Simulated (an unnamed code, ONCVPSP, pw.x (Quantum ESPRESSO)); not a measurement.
V: does the ONCV potential hold in the solid?

V (Z = 23), optimised norm-conserving Vanderbilt (ONCV), made with ONCVPSP 4.0.1 (PBE, scalar-relativistic). Core [Ar], reference 3d4 4s1. Waves: 4s: rc 3.15 bohr, ncon 4, nbas 8, qcut 1.9 1/bohr, 2 projectors, debl 0.8 Ha; p scattering state at 0.46 Ha: rc 2.50 bohr, ncon 4, nbas 7, qcut 3.1 1/bohr, 2 projectors, debl 2.5 Ha; 3d: rc 1.60 bohr, ncon 4, nbas 9, qcut 7.8 1/bohr, 2 projectors, debl 1.1 Ha. Local part: polynomial inside 1.50 bohr (lpopt 2, dvloc0 0 Ha). Core correction: Teter function, fcfact 1.75, rcfact 1.45.

Atomic tests: cutoffs needed: 28 Ha and 72 Ha (the cutoffs (Ha) at which the residual kinetic energy of the hardest occupied pseudo-wave falls to 1 and 0.1 mHa per electron); ghost test: no bound ghost flagged; GHOST(+) flagged for s at 36.2 eV; configuration tests: 1 of 4 tests not solved or not reliable.

Crystal test: bcc V in pw.x 7.5, no spin, 15³ k-points, Fermi–Dirac smearing 0.01 Ry, cutoffs 165/660 Ry. The reference is all-electron LAPW (unnamed code) with the same functional, mesh and smearing; V0 and B0 come from Birch–Murnaghan fits to the pressures at five volumes. Errors are pseudo minus all-electron; Δ is the rms difference of the E(V) curves that follow from these fits, minima aligned, over ±6 % about the mean V0. Mesh and smearing are coarse, so the numbers serve the comparison and aren't converged zero-temperature values; the lattice is a test structure that the element need not adopt.

```
V (Å³/atom)  P all-electron (GPa)  P pseudo (GPa)
     12.758                 11.27            5.78
     13.093                  5.78            0.95
     13.429                  0.92           -3.36
     13.765                 -3.39           -7.19
     14.100                 -7.21          -10.60
```

All-electron: a0 = 3.000 Å (V0 = 13.50 Å³/atom), B0 = 179.4 GPa.

Pseudopotential: mean pressure error (GPa): -4.35; a0 (Å): 2.975; a0 error (%): -0.83; B0 error (%): -2.8; Δ (meV/atom): 13.1. The largest radius (3.15 bohr) exceeds half the bond length (2.45 bohr), so the spheres overlap, which is one possible source of error among others. This is a poor potential for the solid. The generator flags a localised state at positive energy (s at 36 eV). Atomic configuration tests: 1 of 4 tests not solved or not reliable.

Problem. At the middle volume, how do free energy and pressure move when the wave cutoff is lowered (ecutrho kept at four times it)?

Solution.

| cutoff (Ry) | shift of F (meV/atom) | shift of P (GPa) |
| --- | --- | --- |
| 74 | +12.8 | -0.16 |
| 99 | +6.9 | +0.12 |
| 132 | +2.4 | +0.15 |

The 8 pw.x runs together took about 4.2 min on one core of a shared server CPU.
